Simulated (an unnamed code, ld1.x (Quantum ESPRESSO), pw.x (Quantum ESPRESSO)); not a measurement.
From atom to crystal: PAW potential for iodine

| Quantity | Value |
| --- | --- |
| Element | iodine |
| Generator | ld1.x (Quantum ESPRESSO) 7.5 |
| Type | PAW |
| Functional | PBEsol |
| Relativity | scalar-relativistic |
| Frozen core | [Kr] 4d10 |
| Valence charge | 7 |
| Reference configuration | 5s2 5p5 |
| Partial waves | 5s (bound): rcut 1.75, rcutus 1.95 bohr; 5s channel at -0.75 Ry: rcut 1.75, rcutus 1.95 bohr; 5p (bound): rcut 1.60, rcutus 2.25 bohr; 5p channel at 1 Ry: rcut 1.60, rcutus 2.25 bohr; 5d channel at -0.2 Ry: rcut 1.75, rcutus 2.05 bohr |
| Local potential | all-electron potential smoothed inside 1.65 bohr (lloc = -2) |
| Core correction | Bessel-smoothed model core, default radius (core density twice the valence density) |
| Augmentation charge | PSQ, inside the norm-conserving radii |

Atomic tests: cutoffs needed: 10 Ry and 18 Ry (the cutoffs (Ry, on a coarse ladder) from which the occupation-weighted sum of valence levels, in a spherical-Bessel basis at the reference potential, stays within 10 and 1 mRy of its value at 400 Ry); ghost test: no extra level below or beside the all-electron valence levels (s, p, d, f tested) (spherical-Bessel basis up to 400 Ry, 20 bohr box); largest excitation error: -274 meV (all-electron minus pseudo) for 5s2 5p1, out of 7 test configurations.

Crystal test: diamond I in pw.x 7.5, no spin, 8³ k-points, Fermi–Dirac smearing 0.01 Ry, cutoffs 40/320 Ry. The reference is all-electron LAPW (unnamed code) with the same functional, mesh and smearing; V0 and B0 come from Birch–Murnaghan fits to the pressures at five volumes. Errors are pseudo minus all-electron; Δ is the rms difference of the E(V) curves that follow from these fits, minima aligned, over ±6 % about the mean V0. Mesh and smearing are coarse, so the numbers serve the comparison and aren't converged zero-temperature values; the lattice is a test structure that the element need not adopt.

All-electron: a0 = 7.702 Å (V0 = 57.11 Å³/atom), B0 = 12.5 GPa.

**Question.** How far does the potential miss the all-electron equation of state?

**Answer.** mean pressure error (GPa): +0.03; a0 (Å): 7.708; a0 error (%): +0.08; B0 error (%): +0.2; Δ (meV/atom): 0.4.

```tsv
V (Å³/atom)	P all-electron (GPa)	P pseudo (GPa)
54.327	0.71	0.75
55.756	0.32	0.35
57.186	-0.02	0.01
58.616	-0.30	-0.28
60.045	-0.55	-0.53
```

**Question.** At the middle volume, how do free energy and pressure move when the wave cutoff is lowered (ecutrho held at 320 Ry)?

**Answer.**

```csv
cutoff (Ry),shift of F (meV/atom),shift of P (GPa)
18,+8.8,-0.08
24,+3.5,-0.00
32,+1.2,-0.02
```

The run at the middle volume (29 k-points, 6 iterations) took about 32 s on one core of a shared host (Neoverse-V1, 32 threads, 247 GiB, load 10).
